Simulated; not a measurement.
Computed with DFT PBE, scalar-relativistic, plane waves, PAW. Several structures of Tl₃O were relaxed, and the powder pattern of one of them was computed from 10° to 70° in 2θ (λ = 1.5406 Å; lines under 1 % are left out).

Cu Kα1 powder pattern (kinematic, no thermal factors).
| 2θ (°) | relative intensity |
| --- | --- |
| 14.50 | 66 |
| 25.26 | 13 |
| 26.90 | 40 |
| 29.25 | 100 |
| 30.69 | 19 |
| 37.23 | 14 |
| 39.02 | 12 |
| 40.15 | 92 |
| 44.50 | 4 |
| 48.03 | 12 |
| 51.86 | 23 |
| 52.77 | 6 |
| 54.14 | 4 |
| 55.45 | 6 |
| 57.63 | 4 |
| 59.38 | 28 |
| 60.65 | 13 |
| 61.48 | 5 |
| 61.86 | 3 |
| 63.91 | 23 |
| 66.76 | 3 |
| 67.55 | 20 |
| 69.87 | 4 |

**Question.** Which structure gives it?
A.

```cif
data_structure
_symmetry_space_group_name_H-M 'P-6m2'
_symmetry_Int_Tables_number 187
_cell_length_a 7.0466
_cell_length_b 7.0466
_cell_length_c 3.3118
_cell_angle_alpha 90.000
_cell_angle_beta 90.000
_cell_angle_gamma 120.000
_cell_volume 142.41
loop_
_atom_site_label
_atom_site_type_symbol
_atom_site_symmetry_multiplicity
_atom_site_Wyckoff_symbol
_atom_site_fract_x
_atom_site_fract_y
_atom_site_fract_z
_atom_site_occupancy
Tl1 Tl 3 j 0.50401 0.49599 0.00000 1
O1 O 1 f 0.66667 0.33333 0.50000 1
```

B.

```cif
data_structure
_symmetry_space_group_name_H-M 'P-62m'
_symmetry_Int_Tables_number 189
_cell_length_a 6.2719
_cell_length_b 6.2719
_cell_length_c 3.5565
_cell_angle_alpha 90.000
_cell_angle_beta 90.000
_cell_angle_gamma 120.000
_cell_volume 121.16
loop_
_atom_site_label
_atom_site_type_symbol
_atom_site_symmetry_multiplicity
_atom_site_Wyckoff_symbol
_atom_site_fract_x
_atom_site_fract_y
_atom_site_fract_z
_atom_site_occupancy
Tl1 Tl 3 f 0.64098 0.64098 0.00000 1
O1 O 1 a 0.00000 0.00000 0.00000 1
```

C.

```cif
data_structure
_symmetry_space_group_name_H-M 'I4/mmm'
_symmetry_Int_Tables_number 139
_cell_length_a 4.2948
_cell_length_b 4.2948
_cell_length_c 11.7508
_cell_angle_alpha 90.000
_cell_angle_beta 90.000
_cell_angle_gamma 90.000
_cell_volume 216.75
loop_
_atom_site_label
_atom_site_type_symbol
_atom_site_symmetry_multiplicity
_atom_site_Wyckoff_symbol
_atom_site_fract_x
_atom_site_fract_y
_atom_site_fract_z
_atom_site_occupancy
Tl1 Tl 4 e 0.00000 0.00000 0.30764 1
Tl2 Tl 2 a 0.00000 0.00000 0.00000 1
O1 O 2 b 0.50000 0.50000 0.00000 1
```

D.

```cif
data_structure
_symmetry_space_group_name_H-M 'Cmmm'
_symmetry_Int_Tables_number 65
_cell_length_a 3.4727
_cell_length_b 6.2881
_cell_length_c 9.7549
_cell_angle_alpha 90.000
_cell_angle_beta 90.000
_cell_angle_gamma 90.000
_cell_volume 213.02
loop_
_atom_site_label
_atom_site_type_symbol
_atom_site_symmetry_multiplicity
_atom_site_Wyckoff_symbol
_atom_site_fract_x
_atom_site_fract_y
_atom_site_fract_z
_atom_site_occupancy
Tl1 Tl 4 k 0.00000 0.00000 0.82815 1
Tl2 Tl 2 c 0.50000 0.00000 0.50000 1
O1 O 2 b 0.50000 0.00000 0.00000 1
```

**Answer.** A. Its strongest line, at 2θ = 29.25°, has d = λ/(2 sin θ) = 3.051 Å and is the (2 0 0) reflection of the conventional P-6m2 cell with a = 7.047 Å, c = 3.312 Å. The others have their strongest lines at 28.4° (B); 30.9° (C); 34.7° (D).

The cells needn't be stable.
